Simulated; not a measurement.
An input:

```yaml
crystal:
  lattice:
    - [14.0, 0.0, 0.0]
    - [0.0, 14.4, 0.0]
    - [0.0, 0.0, 14.8]
  atoms:
    - { symbol: As, position: [0.5, 0.5, 0.5], spin: 3.0 }
  symmetry: { detect: false, time_reversal: true }
hamiltonian:
  xc: pbe
  pseudopotentials:
    kind: paw
    paw:
      As: "pseudopotentials/As.paw"
basis:
  ecutwfc: 420
  fft_grid_basis: typed
kpoints:
  mp_grid: { grid: [1, 1, 1], shift: [0, 0, 0] }
magnetization:
  spin_polarized: true
scf:
  occupations: { method: fermi_dirac, width: 0.01 }
```

and its output:

```
Engine: dft, x86_64-unknown-linux-gnu
Pseudopotentials: kind: paw
Pseudopotential: As, paw, valence charge 15, recommended cutoff 420 eV (normal) 
Functional definition: PBE
  parameter kappa = 0.804
  parameter beta = 0.06672455060314922
  exchange = pbe_x(kappa = kappa, mu = beta*pi^2/3)
  correlation = pbe_c(beta = beta)
Crystal: 1 atoms, lattice volume = 2983.680 Å³
Basis set: ecut = 420 eV, 58327 PW (Γ)
Bands: 13, of which v1, the nominal top of the filled ones, is band 8 counted from 1 (7 counted from 0)
Symmetry: 1 space group operations
k-points: 1
Non-local potential: As, projectors of the file, l = 0: 2, l = 1: 2, l = 2: 3, l = 3: 1
PAW form: soft (Blöchl's): semilocal exchange-correlation on the pseudo side does not see the compensation charge
PAW one-centre angular grid: As, 590 points (default); XC on 64 Gauss nodes
Initial density: superposition of atomic densities (neutral atoms: chi_scale 0, normalization atom)
Starting moments: Σ|m| = 3 μB on 1 of 1 site
Initial wavefunctions: pseudopotential atomic-orbital guess
Functional: x = pbe(κ = 0.804, μ = 0.2195149727645171), c = pbe(β = 0.06672455060314922)
iter 1 solved again at ethr=4.23e-5 eV; its pass at ethr=3.10e-3 eV (dr2=6.35e-3 eV) is discarded
SCF iter   1: F=—  HF=-4851.224175 eV  |F-HF|=—  |Δ(HF+E_count)|=         —  Δρ=1.98e-2 (↑1.98e-2 ↓1.98e-2)  dr2=7.40e-3  dr2_m=1.08e1  M=3.000 μB ∫|m|=3.012 μB  β_m=0.30  ethr=4.23e-5  ⟨swp⟩=3.5  Hψ=228  notcnv=0
spin=Collinear: Resta preconditioning applied to the charge; magnetization (m = ρ↑ − ρ↓) channel mixes plain (no charge-response kernel on spin).
SCF iter   2: F=—  HF=-4852.180692 eV  |F-HF|=—  |Δ(HF+E_count)|=   9.57e-1  Δρ=1.40e-2 (↑1.40e-2 ↓1.40e-2)  dr2=2.66e-3  dr2_m=5.34e0  M=3.000 μB ∫|m|=3.014 μB  β_m=1.00  ethr=4.23e-5  ⟨swp⟩=3.5  Hψ=64  notcnv=0
spin-set hold released at iteration 2 (site moments show no strong build): the magnetisation degrees of freedom join the quasi-Newton model from the next iteration; the mixer history was kept
SCF iter   3: F=—  HF=-4851.224786 eV  |F-HF|=—  |Δ(HF+E_count)|=   9.56e-1  Δρ=4.95e-4 (↑4.95e-4 ↓3.06e-4)  dr2=9.28e-4  dr2_m=4.36e-3  M=3.000 μB ∫|m|=3.020 μB  β_m=0.30  ethr=1.77e-5  ⟨swp⟩=6.5  Hψ=99  notcnv=0
SCF iter   4: F=—  HF=-4853.164724 eV  |F-HF|=—  |Δ(HF+E_count)|=    1.94e0  Δρ=2.15e-4 (↑2.15e-4 ↓1.04e-4)  dr2=3.18e-4  dr2_m=6.83e-4  M=3.000 μB ∫|m|=3.023 μB  β_m=0.60  ethr=6.18e-6  ⟨swp⟩=5.0  Hψ=82  notcnv=0  defer=3
SCF iter   5: F=—  HF=-4853.167869 eV  |F-HF|=—  |Δ(HF+E_count)|=   3.15e-3  Δρ=8.22e-5 (↑8.22e-5 ↓5.01e-5)  dr2=3.39e-5  dr2_m=1.17e-4  M=3.000 μB ∫|m|=3.023 μB  β_m=0.80  ethr=2.12e-6  ⟨swp⟩=2.0  Hψ=42  notcnv=0  defer=3
SCF iter   6: F=—  HF=-4853.168614 eV  |F-HF|=—  |Δ(HF+E_count)|=   7.45e-4  Δρ=1.77e-5 (↑1.77e-5 ↓7.52e-6)  dr2=2.52e-5  dr2_m=1.48e-6  M=3.000 μB ∫|m|=3.023 μB  β_m=0.65  ethr=2.26e-7  ⟨swp⟩=2.5  Hψ=46  notcnv=0  defer=3
SCF iter   7: F=—  HF=-4853.168569 eV  |F-HF|=—  |Δ(HF+E_count)|=   4.44e-5  Δρ=1.79e-6 (↑1.79e-6 ↓9.66e-7)  dr2=1.53e-8  dr2_m=4.89e-8  M=3.000 μB ∫|m|=3.023 μB  β_m=0.72  ethr=6.67e-10  ⟨swp⟩=2.0  Hψ=82  notcnv=0
SCF iter   8: F=—  HF=-4853.168570 eV  |F-HF|=—  |Δ(HF+E_count)|=   8.43e-8  Δρ=6.30e-7 (↑6.30e-7 ↓2.92e-7)  dr2=1.80e-9  dr2_m=5.61e-9  M=3.000 μB ∫|m|=3.023 μB  β_m=0.86  ethr=1.02e-10  ⟨swp⟩=2.5  Hψ=53  notcnv=0
SCF iter   9: F=-4853.168570 eV  HF=-4853.168570 eV  |F-HF|=1.46e-11  |Δ(HF+E_count)|=   1.06e-8  Δρ=1.39e-8 (↑1.24e-8 ↓1.39e-8)  dr2=2.51e-12  dr2_m=3.49e-12  M=3.000 μB ∫|m|=3.023 μB  ethr=1.20e-11  ⟨swp⟩=3.0  Hψ=59  notcnv=0
SCF 1 converged in 9 iterations: F = -4853.168570 eV  dr2 = 2.51e-12
iteration 9: the least curvature of the free energy that was read at this close is 0.776 (0.980 in the run's own bands): not negative
SCF converged after 9 iterations
Magnetization: 3.0000 μB (9.0000 up, 6.0000 down)
Absolute magnetization: 3.0040 μB (∫|ρ↑−ρ↓|, with the PAW one-centre terms)
Spin contamination: 0.0006 ħ² per cell (⟨S²⟩ above its minimum at these occupations)
Per-site moments (μB) at R_I (Å): [(2.999987848880374, 5.775)]
Free energy (F): -4853.168570 eV
Harris-Foulkes:  -4853.168570 eV  (|F-HF|=1.46e-11)
Internal energy: -4853.168570 eV  (E = F + TS)
E sigma→0 (E₀):  -4853.168570 eV
Fermi energy:    -4.653600 eV
--- Per-component energies (eV) ---
  E_band       = -446.586084
  E_kinetic    = 100.925776
  E_local      = -4071.103721  (includes V_loc(G=0)·N_el)
  E_nonlocal   = -671.605305
  E_hartree    = 2018.556626
  E_xc         = -77.305789
  E_vxc        = -76.376250  (∫ρ·V_xc dr)
  E_paw        = -1833.616362  (= ΣΔE_a)
  E_vpaw       = 234.460131  (= ΣTr[D̂ρ^β])
  E_aug_tail   = 0.000008  (compensation charges beyond the density's cutoff)
  E_ewald      = -319.019804
  E_smearing   = -0.000000  (= −TS)
  E_closure    = 0.000000  (closes the sum)
  Σ components = -4853.168570   (vs F -4853.168570, Δ=0.00e0)
--- Band table (eV) ---
  k-point 0 ↑: bands = ["-40.2574", "-40.2574", "-40.2574", "-40.2574", "-40.2574", "-15.0985", "-5.8086", "-5.8086", "-5.8086", "-0.5501", "0.3554", "0.4339", "0.4614"]
  k-point 0 ↓: bands = ["-39.9956", "-39.9956", "-39.9956", "-39.9956", "-39.9956", "-12.7969", "-3.4987", "-3.4986", "-3.4986", "0.0307", "0.6922", "0.7759", "0.7819"]
```

Launched by

```sh
dft run input.yaml --threads 4 --pin off --max-ram 10240MiB --backend cpu --events-out ev --progress --plain --runs-dir out
```

On 4 threads of Intel(R) Xeon(R) Platinum 8488C (Sapphire Rapids) (shared host) this took about 9 s of wall time and 32 s of CPU time, with 1.7 GiB at the peak.
